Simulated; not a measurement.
Method: DFT PBE, scalar-relativistic, plane waves, PAW. All cells share a 420 eV cutoff and Γ-centred k meshes spaced at most about 0.3 Å⁻¹ (about 0.25 or finer for metals, 2π included). Spin is collinear in cells that carry moments; the others ran without spin or lost their moments.

Temperature and zero-point effects are left out.

Question: Which of these relaxed structures of Na2Pd2O3 is the lowest in energy?
A.
(parallel moments up to 0.3 μB)
```xyz
7
Lattice="-2.3307 2.3307 4.0366 2.3307 -2.3307 4.0366 2.3307 2.3307 -4.0366" Properties=species:S:1:pos:R:3 pbc="T T T"
Na    0.0000    0.0000    6.2177
Na    0.0000    0.0000    1.8555
Pd    0.0000    2.3307    0.0000
Pd    2.3307    0.0000    0.0000
O     0.0000    0.0000    4.0366
O     2.3307    0.0000    2.0183
O     0.0000    2.3307    2.0183
```

B.
(no moments)
```xyz
7
Lattice="0.0000 3.3397 5.1753 3.1372 0.0000 5.1753 3.1372 3.3397 0.0000" Properties=species:S:1:pos:R:3 pbc="T T T"
Na    1.5686    1.6698    2.5877
Na    4.7059    5.0095    7.7630
Pd    1.9002    3.3397    5.1753
Pd    4.3743    3.3397    5.1753
O     3.1372    3.3397    3.5136
O     3.1372    3.3397    6.8370
O     0.0000    0.0000    0.0000
```

Answer: A. The other, B, lies 106 meV/atom higher. Forms: A I4/mmm; B Fmmm. Counting O atoms around Na and Pd (those within 1.25 times the shortest such distance or 1.15 times the sum of covalent radii; a plus sign parts nearer from farther groups): A has Na 5, Pd 2+2; B has Na 4, Pd 1+2. Both come from invented guesses.

The magnetic state reached may not be the lowest. Cells relaxed within their symmetry can be saddle points. Some types were kept out of the candidates beforehand, so the set may lack a known form.
